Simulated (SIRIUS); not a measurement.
# Li2O (I4_1/amd) in SIRIUS: reference runs

Reference runs on Li2O: the cell as given.

All numbers are computed with SIRIUS 7.10.0; they aren't measurements. Logs are shortened: lines on timing, memory, paths and dates and some standing lists are left out, and cuts for length are marked. The log counts tension as positive stress, the text compression.

## 1. The structure

The structure is tetragonal, space group I4_1/amd (No. 141). The conventional cell has a = 3.611 Å, b = 3.611 Å, c = 10.082 Å, α = 90.00°, β = 90.00°, γ = 90.00°. Around Li (site symmetry 2mm) lie 3 O at 1.90 to 1.94 Å. O (site symmetry -4m2) has 6 Li at 1.90 to 1.94 Å as nearest neighbours.

The cell was built by a generator and needn't be a form met in nature.

## 2. Single point, PBE

The input, sirius.json:

```json
{
  "control": {
    "processing_unit": "cpu",
    "verbosity": 2,
    "num_bands_to_print": 20,
    "print_forces": true,
    "print_stress": true
  },
  "parameters": {
    "electronic_structure_method": "pseudopotential",
    "xc_functionals": ["XC_GGA_X_PBE", "XC_GGA_C_PBE"],
    "gk_cutoff": 9.2,
    "pw_cutoff": 18.4,
    "ngridk": [10, 10, 10],
    "shiftk": [0, 0, 0],
    "smearing": "fermi_dirac",
    "smearing_width": 0.0018374661,
    "num_bands": 20,
    "num_mag_dims": 0,
    "num_dft_iter": 100,
    "energy_tol": 1e-08,
    "density_tol": 1e-06
  },
  "iterative_solver": {
    "type": "davidson",
    "min_tolerance": 1e-09,
    "tolerance_scale": [0.1, 0.25]
  },
  "mixer": {
    "type": "anderson",
    "beta": 0.7,
    "max_history": 8
  },
  "settings": {
    "tol_ne": 1e-10,
    "pseudo_grid_cutoff": 6.5
  },
  "unit_cell": {
    "lattice_vectors": [
      [-3.412032798841, 3.412032798841, 9.526544031247],
      [3.412032798841, -3.412032798841, 9.526544031247],
      [3.412032798841, 3.412032798841, -9.526544031247]
    ],
    "atom_coordinate_units": "lattice",
    "atom_types": ["Li", "O"],
    "atom_files": {
      "O": "O.json",
      "Li": "Li.json"
    },
    "atoms": {
      "Li": [
        [0.30727, 0.30727, 0.0],
        [0.05727, 0.55727, 0.5],
        [0.44273, 0.94273, 0.5],
        [0.69273, 0.69273, 0.0]
      ],
      "O": [
        [0.5, 0.5, 0.0],
        [0.25, 0.75, 0.5]
      ]
    }
  }
}
```

Potentials or basis: PseudoDojo 0.4.1 PBE standard (scalar relativistic).

Command:

```
$ upf_to_json O.upf
$ upf_to_json Li.upf
$ OMP_NUM_THREADS=1 sirius.scf --input=sirius.json --output=out.json --task=0
```

Standard output:

```text
[info] SIRIUS version : 7.10.0
[info] number of MPI ranks           : 1
[info] MPI grid                      : 1 1
[info] maximum number of OMP threads : 1
[fft] FFT context for density and potential
[fft] =====================================
[fft]   comm size                             : 1
[fft]   plane wave cutoff                     : 18.4
[fft]   grid size                             : 72 72 72   total : 373248
[fft]   grid limits                           : -35 36   -35 36   -35 36
[fft]   number of G-vectors within the cutoff : 23306
[fft]   local number of G-vectors             : 23306
[fft]   number of G-shells                    : 3341
[fft] FFT context for coarse grid
[fft] =====================================
[fft]   comm size                             : 1
[fft]   plane wave cutoff                     : 18.4
[fft]   grid size                             : 72 72 72   total : 373248
[fft]   grid limits                           : -35 36   -35 36   -35 36
[fft]   number of G-vectors within the cutoff : 23306
[fft]   local number of G-vectors             : 23306
[fft]   number of G-shells                    : 3341
[unit cell] lattice vectors
[unit cell]   a1 :      -3.4120327988      3.4120327988      9.5265440312
[unit cell]   a2 :       3.4120327988     -3.4120327988      9.5265440312
[unit cell]   a3 :       3.4120327988      3.4120327988     -9.5265440312
[unit cell] reciprocal lattice vectors
[unit cell]   b1 :       0.0000000000      0.9207392891      0.3297725433
[unit cell]   b2 :       0.9207392891      0.0000000000      0.3297725433
[unit cell]   b3 :       0.9207392891      0.9207392891     -0.0000000000
[unit cell] unit cell volume :       443.63087620 [a.u.^3]
[unit cell] 1/sqrt(omega)    :         0.04747764
[unit cell] MT volume        :         0.00000000 ( 0.00%)
[unit cell] IT volume        :       443.63087620 (100.00%)
[unit cell] number of atom types : 2
[unit cell] type id : 0 symbol : Li mt_radius :  19.430000 num_atoms : 4
[unit cell] type id : 1 symbol :  O mt_radius :   9.350000 num_atoms : 2
[unit cell] total number of atoms : 6
[unit cell] number of symmetry classes : 2
[unit cell] number of PAW atoms : 0
[unit cell] atom id  type id  class id             position                      vector_field
[unit cell] ------------------------------------------------------------------------------------------
[unit cell]      0        0        0      0.30727   0.30727   0.00000      0.00000   0.00000   0.00000
[unit cell]      1        0        0      0.05727   0.55727   0.50000      0.00000   0.00000   0.00000
[unit cell]      2        0        0      0.44273   0.94273   0.50000      0.00000   0.00000   0.00000
[unit cell]      3        0        0      0.69273   0.69273   0.00000      0.00000   0.00000   0.00000
[unit cell]      4        1        1      0.50000   0.50000   0.00000      0.00000   0.00000   0.00000
[unit cell]      5        1        1      0.25000   0.75000   0.50000      0.00000   0.00000   0.00000
[unit cell] atom id         position (Cartesian, a.u.)
[unit cell] ---------------------------------------------
[unit cell]      0      -0.000000    0.000000    5.854442
[unit cell]      1       3.412033   -0.000000    1.091170
[unit cell]      2       3.412033    0.000000    8.435374
[unit cell]      3       0.000000   -0.000000   13.198646
[unit cell]      4       0.000000    0.000000    9.526544
[unit cell]      5       3.412033    0.000000    4.763272
[unit cell] class id : 0 atom id : 0 1 2 3
[unit cell] class id : 1 atom id : 4 5
[unit cell] minimum bond length:     3.582265
[... 312 lines left out ...]
[diagonalize] ik:   99   -1.533350   -1.533013   -1.528321   -1.528146   -0.512321   -0.511100   -0.023784   -0.015740   -0.005705    0.006756    0.022830    0.024405    0.196772    0.215931    0.450319    0.451094    0.465797    0.486247    0.496390    0.501826
[diagonalize] ik:  100   -1.533573   -1.532923   -1.528315   -1.528042   -0.512773   -0.510287   -0.016102   -0.016102   -0.015522    0.010386    0.023428    0.023428    0.184854    0.224483    0.453519    0.453519    0.455264    0.498169    0.498169    0.503122
[diagonalize] ik:  101   -1.533258   -1.533258   -1.528169   -1.528169   -0.511549   -0.511549   -0.016912   -0.016912   -0.003013   -0.003013    0.024501    0.024501    0.203289    0.203289    0.452683    0.452683    0.481894    0.481894    0.500451    0.500451
[find] Charges and magnetic moments
[find] --------------------------------------------------------------------------------
[find] total charge          : 24.000000
[find] Energy
[find] --------------------------------------------------------------------------------
[find] valence_eval_sum               :     -14.28466770
[find] <rho|V^{XC}>                   :     -18.28160065
[find] <rho|E^{XC}>                   :     -15.30889098
[find] <mag|B^{XC}>                   :       0.00000000
[find] <rho|V^{H}>                    :      40.33169401
[find] one-electron contribution      :     -36.33476106 (Ha),     -72.66952213 (Ry)
[find] hartree contribution           :      20.16584700
[find] xc contribution                :     -15.30889098
[find] ewald contribution             :     -30.64581748
[find] PAW contribution               :       0.00000000
[find] smearing (-TS)                 :      -0.00000000
[find] SCF correction                 :      -0.00000289
[find] Total energy                   :     -62.12362541 (Ha),    -124.24725081 (Ry)
[find] Free energy (E-TS)             :     -62.12362541 (Ha),    -124.24725081 (Ry)
[find] band gap (eV)                  :       2.73082545
[find] Efermi                         :       0.10220204
[find] iteration : 11, RMS : 1.144098877080e-07, energy difference : -5.113633960718e-10
[find] Hartree energy of density residual : 2.671999466404e-12
[find] bands are converged : true
[find] iterative solver converged : true
[find] converged after 12 SCF iterations!
[find] Charges and magnetic moments
[find] --------------------------------------------------------------------------------
[find] total charge          : 24.000000
[find] Energy
[find] --------------------------------------------------------------------------------
[find] valence_eval_sum               :     -14.28466770
[find] <rho|V^{XC}>                   :     -18.28160065
[find] <rho|E^{XC}>                   :     -15.30889098
[find] <mag|B^{XC}>                   :       0.00000000
[find] <rho|V^{H}>                    :      40.33169401
[find] one-electron contribution      :     -36.33476106 (Ha),     -72.66952213 (Ry)
[find] hartree contribution           :      20.16584700
[find] xc contribution                :     -15.30889098
[find] ewald contribution             :     -30.64581748
[find] PAW contribution               :       0.00000000
[find] smearing (-TS)                 :      -0.00000000
[find] SCF correction                 :      -0.00000289
[find] Total energy                   :     -62.12362541 (Ha),    -124.24725081 (Ry)
[find] Free energy (E-TS)             :     -62.12362541 (Ha),    -124.24725081 (Ry)
[find] band gap (eV)                  :       2.73082545
[find] Efermi                         :       0.10220204
[ground_state] === stress tensor components [kbar] ===
[ground_state] === stress_kin ===
[ground_state] -19108.179482   -0.000000    0.000000
[ground_state]    -0.000000-19108.179482    0.000000
[ground_state]     0.000000    0.000000-19261.045894
[ground_state] === stress_har ===
[ground_state] -3501.228662   -0.000000    0.000000
[ground_state]    -0.000000-3501.228662    0.000000
[ground_state]     0.000000    0.000000-6371.265210
[ground_state] === stress_ewald ===
[ground_state]  7959.653031    0.000000   -0.000000
[ground_state]     0.000000 7959.653031   -0.000000
[ground_state]    -0.000000   -0.000000 4404.594031
[ground_state] === stress_vloc ===
[ground_state]  1924.951939    0.000000   -0.000000
[ground_state]     0.000000 1924.951939   -0.000000
[ground_state]    -0.000000   -0.000000 8457.257472
[ground_state] === stress_xc ===
[ground_state]  2219.733926    0.000000   -0.000000
[ground_state]     0.000000 2219.733926   -0.000000
[ground_state]    -0.000000   -0.000000 2213.653880
[ground_state] === stress_core ===
[ground_state]   900.836175    0.000000   -0.000000
[ground_state]     0.000000  900.836175   -0.000000
[ground_state]    -0.000000   -0.000000  902.719474
[ground_state] === stress_nonloc ===
[ground_state]  9604.539917    0.000000   -0.000000
[ground_state]     0.000000 9604.539917   -0.000000
[ground_state]    -0.000000   -0.000000 9654.992798
[ground_state] === stress_us_nl ===
[ground_state]  9604.539917    0.000000   -0.000000
[ground_state]     0.000000 9604.539917   -0.000000
[ground_state]    -0.000000   -0.000000 9654.992798
[ground_state] === stress_total ===
[ground_state]     0.306846   -0.000000   -0.000000
[ground_state]    -0.000000    0.306846   -0.000000
[ground_state]    -0.000000   -0.000000    0.906552
[ground_state] ==== total Forces in Ha/bohr =====
[ground_state] atom:    0, force:       0.0000000     -0.0000000      0.0000456
[ground_state] atom:    1, force:      -0.0000000     -0.0000000      0.0000456
[ground_state] atom:    2, force:       0.0000000      0.0000000     -0.0000456
[ground_state] atom:    3, force:       0.0000000      0.0000000     -0.0000456
[ground_state] atom:    4, force:      -0.0000000      0.0000000      0.0000000
[ground_state] atom:    5, force:      -0.0000000      0.0000000     -0.0000000
[ground_state] ==== ultrasoft contribution from Qij =====
[ground_state] atom:    0, force:       0.0000000      0.0000000      0.0000000
[ground_state] atom:    1, force:       0.0000000      0.0000000      0.0000000
[ground_state] atom:    2, force:       0.0000000      0.0000000      0.0000000
[ground_state] atom:    3, force:       0.0000000      0.0000000      0.0000000
[ground_state] atom:    4, force:       0.0000000      0.0000000      0.0000000
[ground_state] atom:    5, force:       0.0000000      0.0000000      0.0000000
[ground_state] ==== non-local contribution from Beta-projector =====
[ground_state] atom:    0, force:       0.0000000     -0.0000000     -0.0133492
[ground_state] atom:    1, force:       0.0000000     -0.0000000     -0.0133492
[ground_state] atom:    2, force:       0.0000000      0.0000000      0.0133492
[ground_state] atom:    3, force:       0.0000000      0.0000000      0.0133492
[ground_state] atom:    4, force:       0.0000000      0.0000000      0.0000000
[ground_state] atom:    5, force:       0.0000000      0.0000000      0.0000000
[ground_state] ==== contribution from local potential =====
[ground_state] atom:    0, force:       0.0000000      0.0000000      0.4505038
[ground_state] atom:    1, force:       0.0000000     -0.0000000      0.4505038
[ground_state] atom:    2, force:       0.0000000      0.0000000     -0.4505038
[ground_state] atom:    3, force:       0.0000000      0.0000000     -0.4505038
[ground_state] atom:    4, force:      -0.0000000      0.0000000      0.0000000
[ground_state] atom:    5, force:       0.0000000      0.0000000     -0.0000000
[ground_state] ==== contribution from core density =====
[ground_state] atom:    0, force:       0.0000000      0.0000000      0.0000000
[ground_state] atom:    1, force:       0.0000000      0.0000000      0.0000000
[ground_state] atom:    2, force:       0.0000000      0.0000000      0.0000000
[ground_state] atom:    3, force:       0.0000000      0.0000000      0.0000000
[ground_state] atom:    4, force:       0.0000000     -0.0000000      0.0000000
[ground_state] atom:    5, force:       0.0000000     -0.0000000     -0.0000000
[ground_state] ==== Ewald forces from ions =====
[ground_state] atom:    0, force:       0.0000000      0.0000000     -0.4371092
[ground_state] atom:    1, force:      -0.0000000      0.0000000     -0.4371092
[ground_state] atom:    2, force:       0.0000000     -0.0000000      0.4371092
[ground_state] atom:    3, force:       0.0000000      0.0000000      0.4371092
[ground_state] atom:    4, force:      -0.0000000     -0.0000000      0.0000000
[ground_state] atom:    5, force:      -0.0000000      0.0000000      0.0000000
[~DFT_ground_state] local op. applied: 65672
[~DFT_ground_state] evp. work count: 13630.7
[~DFT_ground_state] number of iterative solver steps: 5368
```

It took 10 min on 1 thread of Arm Neoverse V1, shared host; peak memory 1.4 GiB.

What came out:

* Free energy: -1690.4700 eV
* Pressure: -0.1 GPa
* Band gap on the k mesh: 2.73 eV

Forces on the atoms (eV/Å):
```
Li   0.000  0.000  0.002
Li   0.000  0.000  0.002
Li   0.000  0.000 -0.002
Li   0.000  0.000 -0.002
O    0.000  0.000  0.000
O    0.000  0.000  0.000
```
